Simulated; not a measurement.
Two states of ScCrO₃

```
Sc Cr O
1.0
     2.64991    4.58978    0.00000
    -2.64991    4.58978    0.00000
     0.00000   -3.05985    4.73752
Sc Cr O
2 2 6
Cartesian
  0.0000 0.0000 2.9917
  0.0000 6.1197 0.6230
  0.0000 0.0000 0.0000
  0.0000 3.0599 2.3688
  -0.7399 1.4283 1.4852
  1.7829 3.2349 1.4852
  -1.0430 4.5163 1.4852
  -1.6069 2.9864 3.8540
  0.7399 4.4882 3.8540
  0.8670 1.7050 3.8540
```

The numbers come from plane-wave PAW DFT: PBE, with U_eff = 3.25 eV on Cr d, V = 1.32 eV between Cr d and O p within 2.397 Å (all-electron-ortho-atomic projectors), 420 eV, 4×4×4 Γ-centred k points, fermi-dirac occupations (width 0.1 eV). Nothing was relaxed.

State A: Cr3 up, Cr4 up (collinear spin). State B: Cr3 up, Cr4 down (collinear spin).

Q: Which state is lower, and how do they differ?

A: State A is lower by 6.1 meV an atom at zero smearing.

| state | free energy (meV/atom) | largest moment in a small sphere (μB) | net moment (μB/cell) | gap on mesh (eV) | pressure (GPa) | largest force (eV/Å) |
| --- | --- | --- | --- | --- | --- | --- |
| A | 0.0 | 2.45 | 6.00 | 2.69 | -9.1 | 0.96 |
| B | 6.1 | 2.39 | 0.00 | 3.21 | -9.3 | 1.05 |

Origin: a known structure type with other elements, at an estimated volume, so it need not be a known compound.

Time and hardware: of two timed runs behind this (inputs of 10 atoms), the shorter took 83 s of wall time and the longer 1.9 min, on 2 threads of Arm Neoverse V1. Launch command: `dft run input.yaml --threads 2 --pin off --max-ram 5120MiB --backend cpu --events-out ev --progress --plain --runs-dir out`. The hosts were shared with other jobs. The program was a development build.
